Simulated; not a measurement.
# Cd4TeSe3 and its competing phases

Method: DFT PBE, scalar-relativistic, plane waves, PAW. All cells share a 420 eV cutoff and Γ-centred k meshes spaced at most about 0.3 Å⁻¹ (2π included). No spin polarisation.

Formation energies are uncorrected and refer to the elements' standard structures at the same level.

All energies are static (0 K, no zero-point motion). These runs have no spin–orbit coupling, which can matter for Te. The reference forms of Se and Te are held partly by dispersion forces, which this level lacks.

The competitors are the elements and 9 reference phases of this chemical system (from databases or known types, among them Cd2TeSe, Cd4Te3Se, Cd4TeSe3, CdSe, CdSe2, CdTe, Te3Se, TeSe), relaxed at the same level; other known phases may be missing.

The candidate was reached from: Te and Se ordered on zinc blende sites.

```cif
data_structure
_symmetry_space_group_name_H-M 'P 1'
_symmetry_Int_Tables_number 1
_cell_length_a 6.3023
_cell_length_b 6.3023
_cell_length_c 6.3023
_cell_angle_alpha 90.000
_cell_angle_beta 90.000
_cell_angle_gamma 90.000
_cell_volume 250.32
loop_
_atom_site_label
_atom_site_type_symbol
_atom_site_fract_x
_atom_site_fract_y
_atom_site_fract_z
_atom_site_occupancy
Cd1 Cd 0.74159 0.74159 0.25841 1
Cd2 Cd 0.74159 0.25841 0.74159 1
Cd3 Cd 0.25841 0.74159 0.74159 1
Cd4 Cd 0.25841 0.25841 0.25841 1
Te1 Te 0.00000 0.00000 0.00000 1
Se1 Se 0.00000 0.50000 0.50000 1
Se2 Se 0.50000 0.00000 0.50000 1
Se3 Se 0.50000 0.50000 0.00000 1
```

Task: Where does it stand against these competitors?

Result: Not stable. Its formation energy is -0.580 eV/atom. The lowest competing mixture at this composition is this:

| phase | space group | source | share of atoms | ΔE_f (eV/atom) |
| --- | --- | --- | --- | --- |
| CdSe | F-43m (No. 216) | Materials Project | 0.7500 | -0.633 |
| CdTe | F-43m (No. 216) | COD | 0.2500 | -0.464 |

The mixture lies at -0.591 eV/atom, and the candidate lies 11 meV/atom above it. The candidate matches no cell in the subsets of the Crystallography Open Database and the Materials Project at hand. That margin is within the range where metastable phases are often made. Whether it is a true minimum wasn't tested by phonons.
